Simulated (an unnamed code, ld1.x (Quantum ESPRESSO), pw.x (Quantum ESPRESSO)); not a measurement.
# Equation-of-state test of one PAW potential (W)

ld1.x (Quantum ESPRESSO) 7.5 input, shortened:

```
&input
   title='W', zed=74., rel=1, dft='PBE', iswitch=3,
   config='[Xe] 4f14 5d4 6s2 6p0'
 /
 &inputp
   pseudotype=3, lpaw=.true., tm=.true., lloc=-1, rcloc=1.30,
   nlcc=.true.,
   which_augfun='GAUSS', rmatch_augfun=1.35
 /
6
5S  1  0   2.00   0.00  1.35  1.55  0.0
6S  2  0   2.00   0.00  1.35  1.55  0.0
5P  2  1   6.00   0.00  1.65  2.42  0.0
6P  3  1   0.00   0.00  1.65  2.42  0.0
5D  3  2   4.00   0.00  1.60  2.15  0.0
5D  3  2   0.00   0.70  1.60  2.15  0.0
 &test
   configts(1)='5s2 5p6 5d4 6s2 6p0'
 /
```

Crystal test: fcc W in pw.x 7.5, no spin, 14³ k-points, Fermi–Dirac smearing 0.01 Ry, cutoffs 50/400 Ry. The lattice is a test structure that the element need not adopt, and mesh and smearing are coarse.

pw.x input:

```
&control
  calculation='scf', prefix='x', pseudo_dir='./', outdir='./tmp', tstress=.true., disk_io='none'
/
&system
  ibrav=0, nat=1, ntyp=1, ecutwfc=50, ecutrho=400, nbnd=15,
  occupations='smearing', smearing='fd', degauss=0.01
/
&electrons
  conv_thr=1e-09, mixing_beta=0.4, electron_maxstep=70
/
ATOMIC_SPECIES
W 1.0 W.UPF
CELL_PARAMETERS angstrom
  0.00000000 2.01972156 2.01972156
  2.01972156 0.00000000 2.01972156
  2.01972156 2.01972156 0.00000000
ATOMIC_POSITIONS crystal
W 0.0000 0.0000 0.0000
K_POINTS automatic
14 14 14 0 0 0
```

```bash
pw.x < W.scf.in > W.scf.out
```

Question: How does the run end?

Answer: Failed (cdiaghg: S matrix not positive definite). The atomic test gives a lowest overlap eigenvalue of -0.56 in the p channel. The ghost test of this file was not conclusive. Its overlap operator is not positive definite. Atomic configuration tests: test run stopped at test 1 of 7 (negative rho). The log shows:

```
Message from routine setup:
     using ibrav=0 with symmetry is DISCOURAGED, use correct ibrav instead
     lattice parameter (alat)  =       5.3977  a.u.
     unit-cell volume          =     111.1991 (a.u.)^3
     number of electrons       =        14.00
     number of Kohn-Sham states=           15
     kinetic-energy cutoff     =      50.0000  Ry
     charge density cutoff     =     400.0000  Ry
     scf convergence threshold =      1.0E-09
     Exchange-correlation= SLA  PW   PBX  PBC
     number of k points=   104  Fermi-Dirac smearing, width (Ry)=  0.0100
     iteration #  1     ecut=    50.00 Ry     beta= 0.40
     Error in routine cdiaghg (47):
     S matrix not positive definite
```
